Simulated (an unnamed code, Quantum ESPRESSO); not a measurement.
# honeycomb ZnS, 1 layer in a field-effect set-up, part 3 of 7

Aim: where the induced charge goes and how the bands change when honeycomb ZnS, 1 layer is doped by a gate.

Quantum ESPRESSO 7.5; plane-wave DFT, PBE, GBRV ultrasoft pseudopotentials; geometry by the unnamed code with PAW datasets.

So far. Step 3 (SCF with pw.x: neutral sheet, no gate): The run needed 13 iterations to bring the estimated error under 1e-07 Ry.

## 6. Bands along a path: neutral sheet, no gate

The density is frozen and the levels are solved along a path.

The input, g0.bands.in:

```
&control
  prefix = 'g0.bands'
  outdir = './out'
  pseudo_dir = './pseudo'
  calculation = 'bands'
  tefield = .true.
  dipfield = .true.
/
&system
  ibrav = 0
  nat = 2
  ntyp = 2
  ecutwfc = 40
  ecutrho = 200
  occupations = 'smearing'
  smearing = 'fd'
  degauss = 0.004
  edir = 3
  emaxpos = 0.251636
  eopreg = 0.01
  eamp = 0.0
  nbnd = 19
/
&electrons
  conv_thr = 1e-07
  mixing_beta = 0.4
  electron_maxstep = 120
  mixing_mode = 'local-TF'
/
ATOMIC_SPECIES
  S   32.0600  s_pbe_v1.4.uspp.F.UPF
  Zn  65.3800  zn_pbe_v1.uspp.F.UPF
CELL_PARAMETERS angstrom
  3.88999999998761 0.00000000000000 0.00000000000000
  -1.94499999999380 3.36883882071073 0.00000000000000
  0.00000000000000 0.00000000000000 22.00000000000000
ATOMIC_POSITIONS crystal
  S   0.666666666667 0.333333333333 0.500000000000
  Zn  0.333333333333 0.666666666667 0.500000000000
K_POINTS crystal_b
4
  0.0000000000 0.0000000000 0.0000000000 14
  0.5000000000 0.0000000000 0.0000000000 14
  0.3333333333 0.3333333333 0.0000000000 14
  0.0000000000 0.0000000000 0.0000000000 1
```

Launch:

```sh
$ cp -r out/g0.save out/g0.bands.save
$ cp out/g0.xml out/g0.bands.xml
$ OMP_NUM_THREADS=1 mpirun -n 4 pw.x -nk 4 -in g0.bands.in > g0.bands.out
```

The log of the run:

```text
[banner, memory and clock lines left out]
Program PWSCF v.7.5 starts

          URL

     Presently no symmetry can be used with electric field

     Atomic positions and unit cell read from directory:
     ./out/g0.bands.save/

     G-vector sticks info

     bravais-lattice index     =            0
     lattice parameter (alat)  =       7.3510  a.u.
     unit-cell volume          =    1945.5801 (a.u.)^3
     number of atoms/cell      =            2
     number of atomic types    =            2
     number of electrons       =        26.00
     number of Kohn-Sham states=           19
     kinetic-energy cutoff     =      40.0000  Ry
     charge density cutoff     =     200.0000  Ry
     Exchange-correlation= SLA  PW   PBE  PBE
                           (   1   4   3   4   0   0   0)

     celldm(1)=   7.351035  celldm(2)=   0.000000  celldm(3)=   0.000000
     celldm(4)=   0.000000  celldm(5)=   0.000000  celldm(6)=   0.000000

     crystal axes: (cart. coord. in units of alat)
               a(1) = (   1.000000   0.000000   0.000000 )
               a(2) = (  -0.500000   0.866025   0.000000 )
               a(3) = (   0.000000   0.000000   5.655527 )

     reciprocal axes: (cart. coord. in units 2 pi/alat)
               b(1) = (  1.000000  0.577350 -0.000000 )
               b(2) = (  0.000000  1.154701  0.000000 )
               b(3) = (  0.000000 -0.000000  0.176818 )

     PseudoPot. # 1 for S  read from file:
     ./pseudo/s_pbe_v1.4.uspp.F.UPF
     Pseudo is Ultrasoft + core correction, Zval =  6.0
     Generated by new atomic code, or converted to UPF format
     Using radial grid of  907 points,  6 beta functions with:
                l(1) =   0
                l(2) =   0
                l(3) =   1
                l(4) =   1
                l(5) =   2
                l(6) =   2
     Q(r) pseudized with  8 coefficients,  rinner =    1.300   1.300   1.300
                                                       1.300   1.300

     PseudoPot. # 2 for Zn read from file:
     ./pseudo/zn_pbe_v1.uspp.F.UPF
     Pseudo is Ultrasoft, Zval = 20.0
     Generated by new atomic code, or converted to UPF format
     Using radial grid of  943 points,  6 beta functions with:
                l(1) =   0
                l(2) =   0
                l(3) =   1
                l(4) =   1
                l(5) =   2
                l(6) =   2
     Q(r) pseudized with  8 coefficients,  rinner =    1.100   1.100   1.100
                                                       1.100   1.100

     atomic species   valence    mass     pseudopotential
     S                 6.00    32.06000     S ( 1.00)
     Zn               20.00    65.38000     Zn( 1.00)

     No symmetry found

   Cartesian axes

     site n.     atom                  positions (alat units)
         1        S      tau(   1) = (   0.5000000   0.2886751   2.8277635  )
         2        Zn     tau(   2) = (  -0.0000000   0.5773503   2.8277635  )

     number of k points=    43  Fermi-Dirac smearing, width (Ry)=  0.0040
                       cart. coord. in units 2pi/alat
        k(    1) = (   0.0000000   0.0000000   0.0000000), wk =   0.0465116
        k(    2) = (   0.0357143   0.0206197   0.0000000), wk =   0.0465116
        k(    3) = (   0.0714286   0.0412393   0.0000000), wk =   0.0465116
        k(    4) = (   0.1071429   0.0618590   0.0000000), wk =   0.0465116
        k(    5) = (   0.1428571   0.0824786   0.0000000), wk =   0.0465116
        k(    6) = (   0.1785714   0.1030983   0.0000000), wk =   0.0465116
        k(    7) = (   0.2142857   0.1237179   0.0000000), wk =   0.0465116
        k(    8) = (   0.2500000   0.1443376   0.0000000), wk =   0.0465116
        k(    9) = (   0.2857143   0.1649572   0.0000000), wk =   0.0465116
        k(   10) = (   0.3214286   0.1855769   0.0000000), wk =   0.0465116
        k(   11) = (   0.3571429   0.2061965   0.0000000), wk =   0.0465116
        k(   12) = (   0.3928571   0.2268162   0.0000000), wk =   0.0465116
        k(   13) = (   0.4285714   0.2474358   0.0000000), wk =   0.0465116
        k(   14) = (   0.4642857   0.2680555   0.0000000), wk =   0.0465116
        k(   15) = (   0.5000000   0.2886751   0.0000000), wk =   0.0465116
        k(   16) = (   0.4880952   0.3092948   0.0000000), wk =   0.0465116
        k(   17) = (   0.4761905   0.3299144   0.0000000), wk =   0.0465116
        k(   18) = (   0.4642857   0.3505341   0.0000000), wk =   0.0465116
        k(   19) = (   0.4523810   0.3711537   0.0000000), wk =   0.0465116
        k(   20) = (   0.4404762   0.3917734   0.0000000), wk =   0.0465116
        k(   21) = (   0.4285714   0.4123930   0.0000000), wk =   0.0465116
        k(   22) = (   0.4166667   0.4330127   0.0000000), wk =   0.0465116
        k(   23) = (   0.4047619   0.4536324   0.0000000), wk =   0.0465116
        k(   24) = (   0.3928571   0.4742520   0.0000000), wk =   0.0465116
        k(   25) = (   0.3809524   0.4948717   0.0000000), wk =   0.0465116
        k(   26) = (   0.3690476   0.5154913   0.0000000), wk =   0.0465116
        k(   27) = (   0.3571429   0.5361110   0.0000000), wk =   0.0465116
        k(   28) = (   0.3452381   0.5567306   0.0000000), wk =   0.0465116
        k(   29) = (   0.3333333   0.5773503   0.0000000), wk =   0.0465116
        k(   30) = (   0.3095238   0.5361110   0.0000000), wk =   0.0465116
        k(   31) = (   0.2857143   0.4948717   0.0000000), wk =   0.0465116
        k(   32) = (   0.2619048   0.4536324   0.0000000), wk =   0.0465116
        k(   33) = (   0.2380952   0.4123930   0.0000000), wk =   0.0465116
        k(   34) = (   0.2142857   0.3711537   0.0000000), wk =   0.0465116
        k(   35) = (   0.1904762   0.3299144   0.0000000), wk =   0.0465116
        k(   36) = (   0.1666667   0.2886751   0.0000000), wk =   0.0465116
        k(   37) = (   0.1428571   0.2474358   0.0000000), wk =   0.0465116
        k(   38) = (   0.1190476   0.2061965   0.0000000), wk =   0.0465116
        k(   39) = (   0.0952381   0.1649572   0.0000000), wk =   0.0465116
        k(   40) = (   0.0714286   0.1237179   0.0000000), wk =   0.0465116
        k(   41) = (   0.0476190   0.0824786   0.0000000), wk =   0.0465116
        k(   42) = (   0.0238095   0.0412393   0.0000000), wk =   0.0465116
        k(   43) = (   0.0000000   0.0000000   0.0000000), wk =   0.0465116

     Dense  grid:    93007 G-vectors     FFT dimensions: (  36,  36, 192)

     Smooth grid:    66521 G-vectors     FFT dimensions: (  30,  30, 180)

     The potential is recalculated from file :
     ./out/g0.bands.save/charge-density

     negative rho (up, down):  7.387E-04 0.000E+00

     Adding external electric field

     Computed dipole along edir(3) :
[...]
k = 0.3571 0.2062 0.0000 (  8309 PWs)   bands (ev):

  -129.0644 -83.2806 -83.2077 -83.2077 -15.9084 -10.4663 -10.3208 -10.0903
    -9.9827  -9.8285  -7.8734  -5.6238  -4.9405  -0.1621   0.8013   2.4078
     3.1201   3.1708   4.0940

          k = 0.3929 0.2268 0.0000 (  8295 PWs)   bands (ev):

  -129.0644 -83.2806 -83.2078 -83.2077 -15.8479 -10.4224 -10.2902 -10.1008
    -9.9841  -9.8257  -8.1472  -5.7296  -4.8195  -0.1888   0.6293   2.7251
     3.4719   3.4780   4.3911

          k = 0.4286 0.2474 0.0000 (  8304 PWs)   bands (ev):

  -129.0644 -83.2806 -83.2078 -83.2077 -15.8013 -10.3796 -10.2666 -10.1087
    -9.9852  -9.8235  -8.3594  -5.8082  -4.7236  -0.2148   0.4902   3.0753
     3.8086   3.8563   4.5190

          k = 0.4643 0.2681 0.0000 (  8308 PWs)   bands (ev):

  -129.0644 -83.2806 -83.2078 -83.2077 -15.7719 -10.3473 -10.2517 -10.1135
    -9.9858  -9.8221  -8.4955  -5.8566  -4.6617  -0.2327   0.3999   3.4508
     4.1323   4.2137   4.2896

          k = 0.5000 0.2887 0.0000 (  8284 PWs)   bands (ev):

  -129.0644 -83.2806 -83.2078 -83.2077 -15.7618 -10.3350 -10.2466 -10.1151
    -9.9860  -9.8216  -8.5427  -5.8730  -4.6403  -0.2391   0.3686   3.8045
     3.8831   4.3135   4.7114

          k = 0.4881 0.3093 0.0000 (  8300 PWs)   bands (ev):

  -129.0644 -83.2806 -83.2078 -83.2077 -15.7608 -10.3374 -10.2436 -10.1150
    -9.9864  -9.8197  -8.5409  -5.8929  -4.6383  -0.2100   0.3708   3.8064
     3.8887   4.3099   4.7163

          k = 0.4762 0.3299 0.0000 (  8280 PWs)   bands (ev):

  -129.0644 -83.2806 -83.2078 -83.2077 -15.7579 -10.3433 -10.2360 -10.1146
    -9.9873  -9.8140  -8.5356  -5.9511  -4.6326  -0.1242   0.3772   3.8118
     3.9053   4.2973   4.7312

          k = 0.4643 0.3505 0.0000 (  8296 PWs)   bands (ev):

  -129.0644 -83.2806 -83.2078 -83.2077 -15.7531 -10.3507 -10.2260 -10.1141
    -9.9889  -9.8045  -8.5268  -6.0431  -4.6232   0.0132   0.3877   3.8203
     3.9330   4.2704   4.7559

          k = 0.4524 0.3712 0.0000 (  8296 PWs)   bands (ev):

  -129.0644 -83.2806 -83.2078 -83.2077 -15.7467 -10.3580 -10.2154 -10.1133
    -9.9910  -9.7915  -8.5143  -6.1629  -4.6105   0.1954   0.4017   3.8313
     3.9719   4.2210   4.7903

          k = 0.4405 0.3918 0.0000 (  8298 PWs)   bands (ev):

  -129.0644 -83.2806 -83.2078 -83.2077 -15.7389 -10.3641 -10.2056 -10.1124
    -9.9935  -9.7750  -8.4982  -6.3032  -4.5949   0.4136   0.4185   3.8441
     4.0219   4.1420   4.8343

          k = 0.4286 0.4124 0.0000 (  8288 PWs)   bands (ev):

  -129.0644 -83.2806 -83.2078 -83.2077 -15.7299 -10.3685 -10.1973 -10.1114
    -9.9964  -9.7558  -8.4785  -6.4567  -4.5769   0.4372   0.6587   3.8584
     4.0335   4.0829   4.8877

          k = 0.4167 0.4330 0.0000 (  8276 PWs)   bands (ev):

  -129.0644 -83.2806 -83.2078 -83.2077 -15.7202 -10.3708 -10.1909 -10.1104
    -9.9994  -9.7344  -8.4556  -6.6165  -4.5573   0.4567   0.9202   3.8745
     3.9045   4.1546   4.9502

          k = 0.4048 0.4536 0.0000 (  8274 PWs)   bands (ev):

  -129.0644 -83.2806 -83.2078 -83.2077 -15.7101 -10.3712 -10.1864 -10.1094
   -10.0024  -9.7118  -8.4299  -6.7758  -4.5368   0.4759   1.1867   3.7682
     3.8947   4.2365   5.0219

          k = 0.3929 0.4743 0.0000 (  8274 PWs)   bands (ev):

  -129.0644 -83.2806 -83.2078 -83.2077 -15.7001 -10.3696 -10.1839 -10.1085
   -10.0053  -9.6891  -8.4027  -6.9281  -4.5163   0.4935   1.4448   3.6366
     3.9232   4.3271   5.1027

          k = 0.3810 0.4949 0.0000 (  8278 PWs)   bands (ev):

  -129.0644 -83.2806 -83.2078 -83.2077 -15.6908 -10.3666 -10.1829 -10.1078
   -10.0079  -9.6675  -8.3756  -7.0666  -4.4970   0.5082   1.6789   3.5193
     3.9674   4.4231   5.1931

          k = 0.3690 0.5155 0.0000 (  8280 PWs)   bands (ev):

  -129.0644 -83.2806 -83.2078 -83.2077 -15.6825 -10.3627 -10.1831 -10.1072
   -10.0101  -9.6485  -8.3512  -7.1844  -4.4798   0.5191   1.8725   3.4228
     4.0349   4.5161   5.2924

          k = 0.3571 0.5361 0.0000 (  8266 PWs)   bands (ev):

  -129.0644 -83.2806 -83.2078 -83.2077 -15.6760 -10.3586 -10.1839 -10.1069
   -10.0117  -9.6332  -8.3324  -7.2742  -4.4661   0.5259   2.0121   3.3517
     4.1288   4.5876   5.3946

          k = 0.3452 0.5567 0.0000 (  8262 PWs)   bands (ev):

  -129.0644 -83.2806 -83.2077 -83.2077 -15.6717 -10.3554 -10.1848 -10.1067
   -10.0126  -9.6232  -8.3217  -7.3300  -4.4570   0.5289   2.0920   3.3086
     4.2362   4.6083   5.4700

          k = 0.3333 0.5774 0.0000 (  8268 PWs)   bands (ev):

  -129.0644 -83.2806 -83.2077 -83.2077 -15.6701 -10.3541 -10.1851 -10.1067
   -10.0130  -9.6197  -8.3189  -7.3486  -4.4537   0.5295   2.1165   3.2943
     4.2999   4.5907   5.5014

          k = 0.3095 0.5361 0.0000 (  8246 PWs)   bands (ev):

  -129.0644 -83.2806 -83.2078 -83.2077 -15.6772 -10.3607 -10.1837 -10.1066
   -10.0118  -9.6347  -8.3180  -7.2821  -4.4689   0.5320   2.0418   3.3480
     4.0316   4.6731   5.1690

          k = 0.2857 0.4949 0.0000 (  8289 PWs)   bands (ev):

  -129.0644 -83.2806 -83.2078 -83.2077 -15.7003 -10.3812 -10.1833 -10.1055
   -10.0085  -9.6760  -8.2808  -7.1127  -4.5184   0.5537   1.8685   3.4906
     3.5965   4.4327   4.7271

          k = 0.2619 0.4536 0.0000 (  8295 PWs)   bands (ev):

  -129.0644 -83.2806 -83.2078 -83.2077 -15.7410 -10.4127 -10.1932 -10.1025
   -10.0040  -9.7282  -8.1756  -6.8788  -4.6046   0.6121   1.6438   3.1713
     3.6585   3.9794   4.2739

          k = 0.2381 0.4124 0.0000 (  8305 PWs)   bands (ev):

  -129.0644 -83.2806 -83.2077 -83.2077 -15.7990 -10.4500 -10.2207 -10.0966
    -9.9988  -9.7734  -7.9968  -6.6041  -4.7246   0.7152   1.3871   2.7936
     3.5297   3.6055   3.8324

          k = 0.2143 0.3712 0.0000 (  8301 PWs)   bands (ev):

  -129.0644 -83.2806 -83.2077 -83.2077 -15.8719 -10.4879 -10.2649 -10.0875
    -9.9935  -9.8034  -7.7493  -6.3044  -4.8713   0.8583   1.1038   2.4782
     3.1183   3.2931   3.4235

          k = 0.1905 0.3299 0.0000 (  8319 PWs)   bands (ev):

  -129.0644 -83.2806 -83.2077 -83.2077 -15.9560 -10.5220 -10.3184 -10.0753
    -9.9884  -9.8211  -7.4404  -5.9920  -5.0347   0.7958   1.0255   2.2259
     2.7580   2.9722   3.0563

          k = 0.1667 0.2887 0.0000 (  8331 PWs)   bands (ev):

  -129.0644 -83.2806 -83.2077 -83.2077 -16.0462 -10.5497 -10.3740 -10.0603
    -9.9836  -9.8316  -7.0777  -5.6787  -5.2048   0.4660   1.1888   2.0190
     2.4630   2.6993   2.7400

          k = 0.1429 0.2474 0.0000 (  8339 PWs)   bands (ev):

  -129.0644 -83.2806 -83.2077 -83.2077 -16.1372 -10.5699 -10.4271 -10.0432
    -9.9795  -9.8388  -6.6696  -5.3761  -5.3717   0.1177   1.3107   1.8238
     2.2417   2.4912   2.4971

          k = 0.1190 0.2062 0.0000 (  8341 PWs)   bands (ev):

  -129.0644 -83.2806 -83.2077 -83.2077 -16.2239 -10.5829 -10.4750 -10.0252
    -9.9760  -9.8445  -6.2256  -5.5270  -5.0961  -0.2483   1.3594   1.6246
     2.0569   2.3496   2.3745

          k = 0.0952 0.1650 0.0000 (  8349 PWs)   bands (ev):

  -129.0644 -83.2806 -83.2077 -83.2077 -16.3013 -10.5901 -10.5162 -10.0075
    -9.9732  -9.8494  -5.7588  -5.6637  -4.8501  -0.6316   1.3379   1.4370
     1.8805   2.2543   2.3744

          k = 0.0714 0.1237 0.0000 (  8355 PWs)   bands (ev):

  -129.0644 -83.2806 -83.2077 -83.2077 -16.3657 -10.5932 -10.5494  -9.9917
    -9.9710  -9.8535  -5.7761  -5.2890  -4.6484  -1.0260   1.2781   1.2813
     1.7302   2.1812   2.4471

          k = 0.0476 0.0825 0.0000 (  8355 PWs)   bands (ev):

  -129.0644 -83.2806 -83.2077 -83.2077 -16.4139 -10.5940 -10.5738  -9.9792
    -9.9695  -9.8566  -5.8596  -4.8512  -4.4990  -1.4068   1.1582   1.2229
     1.6179   2.1238   2.5478

          k = 0.0238 0.0412 0.0000 (  8373 PWs)   bands (ev):

  -129.0644 -83.2806 -83.2077 -83.2076 -16.4437 -10.5938 -10.5887  -9.9711
    -9.9686  -9.8586  -5.9110  -4.5118  -4.4073  -1.7120   1.0836   1.1822
     1.5489   2.0864   2.6350

          k = 0.0000 0.0000 0.0000 (  8381 PWs)   bands (ev):

  -129.0644 -83.2806 -83.2076 -83.2076 -16.4538 -10.5937 -10.5937  -9.9683
    -9.9683  -9.8593  -5.9283  -4.3764  -4.3764  -1.8362   1.0582   1.1678
     1.5256   2.0733   2.6710

     XML data file, pseudopotentials, collected wavefunctions

[key lines of the parts left out:]
Dipole field         -0.0000 Ry au,
```

This step gave:

* conduction bottom, on the run's zero: -1.836 eV

Band numbers count within the set of bands kept for display. Electronic bands along the path, in eV, zero at the highest filled level of the SCF mesh; v1 is the highest filled band, c1 the lowest empty one:

```csv
point,v4,v3,v2,v1,c1,c2,c3,c4
Γ,-5.48,-1.55,0.00,0.00,2.54,5.43,5.54,5.90
halfway,-5.46,-2.42,-0.99,-0.81,4.15,5.66,6.09,6.65
M,-5.45,-4.17,-1.50,-0.26,4.14,4.74,8.18,8.26
halfway,-5.36,-4.08,-2.24,-0.18,4.83,5.30,8.25,8.28
K,-5.24,-3.94,-2.97,-0.08,4.91,6.49,7.67,8.68
halfway,-5.46,-2.70,-1.30,-0.83,4.84,5.56,6.39,6.84
Γ,-5.48,-1.55,0.00,0.00,2.54,5.43,5.54,5.90
```

Along this path the valence top lies at Γ and the conduction bottom at Γ.

[end of part 3 of 7]

[Logs are printed without paths, hosts, clocks, repeated set-up lines and the standing remarks that a program may print on its own settings, such as how far it seeks lower states.]

[Hosts, paths, dates, database ids (printed as entryN), source tags and the programs' standing remarks are cut or masked in the printed files.]

[Maps of the electrostatic potential energy from the unnamed code leave out the sawtooth potential of an applied field or a dipole correction, so their vacuum need not be flat; planar profiles and work functions include it.]
